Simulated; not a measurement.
**Notes on K2TeBr6**

```
Te Br K
1.0
     0.00000    5.32651    5.32651
     5.32651    0.00000    5.32651
     5.32651    5.32651    0.00000
Te Br K
1 6 2
Direct
  0.00000 0.00000 0.00000
  0.76100 0.23900 0.23900
  0.23900 0.76100 0.23900
  0.23900 0.76100 0.76100
  0.76100 0.23900 0.76100
  0.23900 0.23900 0.76100
  0.76100 0.76100 0.23900
  0.25000 0.25000 0.25000
  0.75000 0.75000 0.75000
```

Level: PBE, no spin polarisation; 420 eV; 4×4×4 Γ-centred mesh; cold occupations (width 0.0369 eV); the program, fixed geometry.

Problem. What is the formation energy?

Solution. -0.91 eV an atom against the elements' usual phases (free molecules for gases, crystals otherwise, with no correction for O₂ or N₂), so it is bound against them; other compounds may still compete. Relaxing would lower it.

Problem. Metal or insulator? Give the gap.

Solution. The gap is 2.17 eV, indirect (the least direct gap found is 2.44 eV).

Problem. What do density and ELF say about some of the short contacts?

Solution. Te–Br at 2.55 Å: least valence density 0.55 e/Å³ and ELF 0.51 there. K–Br at 3.77 Å: least valence density 0.03 e/Å³ and ELF 0.01 there, so no covalent bond. Both are smooth PAW fields, read partly inside the augmentation spheres.

Problem. What does the stress say?

Solution. The pressure is 5.7 GPa (compression positive), so with the atoms held at these fractions the cell would first expand; the forces are large, so a full relaxation may end otherwise.

Problem. What is the character of the valence top and the conduction bottom?

Solution. Within 0.7 eV of the edges, the states project mainly on Br p (78 %) and Te s (20 %) below the gap and on Te p (48 %) and Br p (39 %) above it.

Origin: a known structure type with other elements, at an estimated volume, so it need not be a known compound. Caveats: no spin-orbit coupling, which can shift this gap by tenths of an eV; atoms or cell far from equilibrium.

Time and hardware: the run behind this (9 atoms in its input) took 89 s on one thread (processor not recorded). The program was a development build.
